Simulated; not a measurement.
**Settings compared: BiClO**

Run with:

```bash
dft run input.yaml --threads 1 --pin off --max-ram 2560MiB --backend cpu --events-out ev --progress --plain --runs-dir out
```

input.yaml:

```yaml
crystal:
  lattice:
    - [4.102566, 0.0, 0.0]
    - [0.0, 4.102566, 0.0]
    - [0.0, 0.0, 6.953849]
  atoms:
    - { symbol: Cl, position: [0.0, 0.5, 0.635] }
    - { symbol: Cl, position: [0.5, 0.0, 0.365] }
    - { symbol: O, position: [0.0, 0.0, 0.0] }
    - { symbol: O, position: [0.5, 0.5, 0.0] }
    - { symbol: Bi, position: [0.0, 0.5, 0.18] }
    - { symbol: Bi, position: [0.5, 0.0, 0.82] }
  symmetry: { tolerance: 0.0003 }
kpoints:
  mp_grid: { grid: [5, 5, 3], shift: [0, 0, 0] }
magnetization:
  spin_polarized: false
scf:
  occupations: { method: fermi_dirac, width: 0.0759 }
hamiltonian:
  pseudopotentials: { kind: paw }
  xc: r2scan
basis:
  ecutwfc: 500
output:
  forces: true
  stress: true
  eigenvalues: true
relax:
  max_steps: 40
  cell: {}
```

Origin of the cell: a known structure type with other elements, at an estimated volume, so it need not be a known compound.

Output of this run (shortened):

```
SCF iter   1: F=—  HF=-28129.163465 eV  Δρ=7.61e-3  dr2=7.40e-2  dr2_τ=1.01e-1
SCF iter   2: F=—  HF=-28129.213094 eV  Δρ=4.49e-3  dr2=1.19e-2  dr2_τ=2.98e-3  defer=19
SCF iter   3: F=—  HF=-28129.213063 eV  Δρ=2.06e-3  dr2=4.18e-3  dr2_τ=2.19e-4  defer=19
SCF iter   4: F=—  HF=-28129.212917 eV  Δρ=3.98e-4  dr2=2.12e-4  dr2_τ=1.37e-5  defer=19
SCF iter   5: F=—  HF=-28129.212908 eV  Δρ=7.95e-5  dr2=6.13e-6  dr2_τ=4.66e-7  defer=19
SCF iter   6: F=—  HF=-28129.212905 eV  Δρ=2.31e-5  dr2=6.39e-7  dr2_τ=4.46e-8  defer=19
SCF iter   7: F=-28129.212905 eV  HF=-28129.212905 eV  Δρ=3.67e-6  dr2=2.21e-8  dr2_τ=2.33e-9
relax step   1: F+E_penalty+E_count = -28129.212905 eV  Δ(F+E_penalty+E_count) = +0.000e0 eV  max|allowed force component| = 1.131e0 eV/Å  Δτ_max = 0.0000 Å  P = -6.480 GPa  Ω = 117.041 Å³  ( […]
relax step   2: F+E_penalty+E_count = -28129.377474 eV  Δ(F+E_penalty+E_count) = -1.646e-1 eV  max|allowed force component| = 1.620e0 eV/Å  Δτ_max = 0.1051 Å  P = +6.569 GPa  Ω = 106.762 Å³ […]
relax step   3: F+E_penalty+E_count = -28129.559091 eV  Δ(F+E_penalty+E_count) = -1.816e-1 eV  max|allowed force component| = 5.895e-1 eV/Å  Δτ_max = 0.0713 Å  P = +0.480 GPa  Ω = 110.744 Å³ […]
relax step   4: F+E_penalty+E_count = -28129.587737 eV  Δ(F+E_penalty+E_count) = -2.865e-2 eV  max|allowed force component| = 1.693e-1 eV/Å  Δτ_max = 0.0512 Å  P = -1.098 GPa  Ω = 114.511 Å³ […]
relax step   5: F+E_penalty+E_count = -28129.600402 eV  Δ(F+E_penalty+E_count) = -1.266e-2 eV  max|allowed force component| = 4.572e-2 eV/Å  Δτ_max = 0.0239 Å  P = -0.018 GPa  Ω = 113.627 Å³ […]
relax step   6: F+E_penalty+E_count = -28129.602150 eV  Δ(F+E_penalty+E_count) = -1.749e-3 eV  max|allowed force component| = 3.226e-2 eV/Å  Δτ_max = 0.0156 Å  P = -0.190 GPa  Ω = 114.527 Å³ […]
relax step   7: F+E_penalty+E_count = -28129.602850 eV  Δ(F+E_penalty+E_count) = -6.994e-4 eV  max|allowed force component| = 2.646e-3 eV/Å  Δτ_max = 0.0113 Å  P = +0.011 GPa  Ω = 114.677 Å³ […]
relax step   8: F+E_penalty+E_count = -28129.602688 eV  Δ(F+E_penalty+E_count) = +1.618e-4 eV  max|allowed force component| = 1.990e-3 eV/Å  Δτ_max = 0.0000 Å  P = +0.030 GPa  Ω = 114.677 Å³  stress off target by 5.69e-2 GPa […]
relax step   9: F+E_penalty+E_count = -28129.602684 eV  Δ(F+E_penalty+E_count) = +4.085e-6 eV  max|allowed force component| = 1.534e-3 eV/Å  Δτ_max = 0.0029 Å  P = -0.001 GPa  Ω = 114.876 Å³ […]
relax step  10: F+E_penalty+E_count = -28129.602742 eV  Δ(F+E_penalty+E_count) = -5.833e-5 eV  max|allowed force component| = 1.511e-3 eV/Å  Δτ_max = 0.0000 Å  P = -0.001 GPa  Ω = 114.876 Å³  stress off target by 1.92e-3 GPa […]
SCF 10 converged in 6 iterations: F = -28129.602742 eV  dr2 = 3.83e-12
basis re-selected at this cell: Δ(F+E_penalty+E_count) = -5.833e-5 eV, ΔP = -0.000 GPa vs the last step (what re-selecting the basis moved, of the pressure what is left beyond the Pulay corre […]
SCF converged after 6 iterations
Free energy (F): -28129.602742 eV
Harris-Foulkes:  -28129.602742 eV  (|F-HF|=1.46e-11)
Internal energy: -28129.602742 eV  (E = F + TS)
E sigma→0 (E₀):  -28129.602742 eV
Fermi energy:    8.726207 eV
--- Per-component energies (eV) ---
  E_band       = -264.346926
  E_kinetic    = 1274.210335
  E_local      = -5011.546613  (includes V_loc(G=0)·N_el)
  E_nonlocal   = 1283.515041
  E_hartree    = 1796.543955
  E_xc         = -639.696734
  E_vxc        = -795.849580  (∫ρ·V_xc dr)
  E_paw        = -23029.660745  (= ΣΔE_a)
  E_vpaw       = -656.018859  (= ΣTr[D̂ρ^β])
  E_aug_tail   = 0.001327  (compensation charges beyond the density's cutoff)
  E_vtau       = 48.253561  (kinetic-family band-sum trace: ∫τ·v_τ [+ j·A + Jᵃ·Aᵃ] dr)
  E_ewald      = -3804.383708
  E_core_change = 1.414399  (= ΣΔE_core)
  E_smearing   = -0.000000  (= −TS)
  Σ components = -28129.602742   (vs F -28129.602742, Δ=0.00e0)
--- Forces (eV/Å), atoms counted from 1 ---
  atom   1  Cl     0.000000     0.000000     0.001511
  atom   2  Cl     0.000000     0.000000    -0.001511
  atom   3  O      0.000000     0.000000    -0.000000
  atom   4  O      0.000000     0.000000     0.000000
  atom   5  Bi     0.000000     0.000000     0.000608
  atom   6  Bi     0.000000     0.000000    -0.000608
  max |Σ_I F_I| component: 0.00e0 eV/Å
--- Stress (GPa, compression-positive) ---
       -0.001893       0.000000       0.000000
        0.000000      -0.001893       0.000000
        0.000000       0.000000       0.001922
  P = ⅓ Tr σ = -0.0006 GPa (-0.006 kbar)
--- Relaxed structure (8 steps of the walk, 8 accepted, 2 SCFs on fresh bases) ---
  F+E_penalty+E_count = -28129.602742 eV   max|allowed force component| = 1.511e-3 eV/Å   (the final SCF, on the basis selected at the relaxed cell)
  cell:  # Å, volume = 114.8757 Å³
    - [3.894046, 0.0, 0.0]
    - [0.0, 3.894046, 0.0]
    - [0.0, 0.0, 7.575754]
  atoms:
    - { symbol: Cl, position: [0.0, 0.5, 0.655238] }
    - { symbol: Cl, position: [0.5, 0.0, 0.344762] }
    - { symbol: O, position: [0.0, 0.0, 0.0] }
    - { symbol: O, position: [0.5, 0.5, 0.0] }
    - { symbol: Bi, position: [0.0, 0.5, 0.165795] }
    - { symbol: Bi, position: [0.5, 0.0, 0.834205] }
```

The same input was run again with these changes:

1. `scf.n_extra_bands` default → 2
2. `basis.xc_grid` default → 2; `scf.n_extra_bands` default → 32
3. `hamiltonian.pseudopotentials` { kind: paw } → { kind: nc }; `basis.ecutwfc` 500 → "29.4 Ry"
4. `scf.lower_state_search` default → "off"; `basis.xc_grid` default → 3

```
 run                       end  SCF iterations  volume (Å³/atom)  max force component (eV/Å)  moment (μB)  ΔE(σ→0) (meV/atom)
base                 converged              66             19.15                       0.002            –                   0
   1                 converged              66             19.15                       0.002            –                0.00
   2                 converged              69             19.15                       0.002            –                0.00
   3  relaxation steps ran out             257                 –                           –            –                   –
   4                 converged              66             19.15                       0.001            –                0.00
```

Energies are compared only where functional, datasets, charge and starting cell are the same.

Caveats of the base run: no spin-orbit coupling, though heavy elements are present; the relaxation held the start's symmetry, so the end may be a saddle point.

Time of the base run: 90 s on 1 thread of Arm Neoverse V1, on a shared host, peak memory 0.62 GiB, from the program's own first density.
